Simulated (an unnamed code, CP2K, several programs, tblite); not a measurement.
Energy against volume for an ordered 4-atom cell of MgZnTe₂ on the zincblende lattice (R3m), at fixed shape and fractional coordinates, computed by several methods (PBE and r2SCAN, where shown, with plane waves in the unnamed code); the cell shown is that of r2SCAN. With free coordinates or axes held, a curve is too stiff, and on another method's shape its minimum isn't the method's own volume. It is trigonal, R3m (No. 160); a = 4.438 Å, c = 21.915 Å in the conventional setting, 31.15 Å³ an atom. Mg has 4 Te at 2.75–2.80 Å; Zn has 4 Te at 2.65–2.70 Å; Te has 1 Zn at 2.65 Å and 3 Mg at 2.75 Å; Te has 3 Zn at 2.70 Å and 1 Mg at 2.80 Å. No spin polarisation. The prototype was imposed, so other structures may be more stable. Energies count from each curve's lowest point; fits are third-order Birch-Murnaghan.

```
Mg Zn Te
1.0
     2.21888    1.28107    7.30485
    -2.21888    1.28107    7.30485
     0.00000   -2.56214    7.30485
Mg Zn Te
1 1 2
Direct
  0.99952 0.99952 0.99952
  0.49993 0.49993 0.49993
  0.37896 0.37896 0.37896
  0.87159 0.87159 0.87159
```

PBE/DZVP (CP2K), on the shape of the cell shown:

| V (Å³/atom) | E (meV/atom) |
| --- | --- |
| 27.409 | 145.61 |
| 29.278 | 54.39 |
| 31.146 | 11.21 |
| 33.015 | 0.00 |
| 34.884 | 35.80 |

The points scatter about the fit by more than 0.3 meV an atom, so no fit is quoted.

Q: r2SCAN, on the shape of its own relaxed cell, gives

| V (Å³/atom) | E (meV/atom) |
| --- | --- |
| 29.278 | 16.65 |
| 30.212 | 3.93 |
| 31.146 | 0.00 |
| 32.081 | 3.56 |
| 33.015 | 13.51 |

What equilibrium volume and bulk modulus follow?

A: V₀ = 31.14 Å³ an atom and B₀ = 43 GPa.

GFN2-xTB (tblite), on the shape of the cell shown, as a cluster of 108 atoms at the zone centre:

| V (Å³/atom) | E (meV/atom) |
| --- | --- |
| 27.409 | 166.63 |
| 29.278 | 65.92 |
| 31.146 | 14.93 |
| 33.015 | 0.00 |
| 34.884 | 10.51 |

V₀ = 33.08 Å³ an atom and B₀ = 38 GPa.

light PBE (260 eV and a coarse mesh), on the shape of the cell shown:

| V (Å³/atom) | E (meV/atom) |
| --- | --- |
| 28.655 | 51.80 |
| 29.901 | 27.85 |
| 31.146 | 3.38 |
| 32.392 | 0.00 |
| 33.638 | 6.44 |
| 34.884 | 21.84 |

The points scatter about the fit by more than 0.3 meV an atom, since at so low a cutoff the number of plane waves jumps with the volume, so no fit is quoted.

PBE, on the shape of its own relaxed cell:
```csv
V (Å³/atom),E (meV/atom)
30.063,15.09
31.022,3.53
31.982,0.00
32.941,3.27
33.901,12.33
```
V₀ = 31.97 Å³ an atom and B₀ = 38 GPa.

Wall-clock times, where recorded: PBE single point in the unnamed code (11 runs, 4 atoms), 1.9 to 8.6 s each on 2 threads; r2SCAN single point in the unnamed code (5 runs, 4 atoms), 16 to 17 s each on 2 threads. They ran on Arm Neoverse V1. The times give a sense of scale, and aren't a controlled comparison. The hosts were shared, so the times are rough. The unnamed code was a development build.
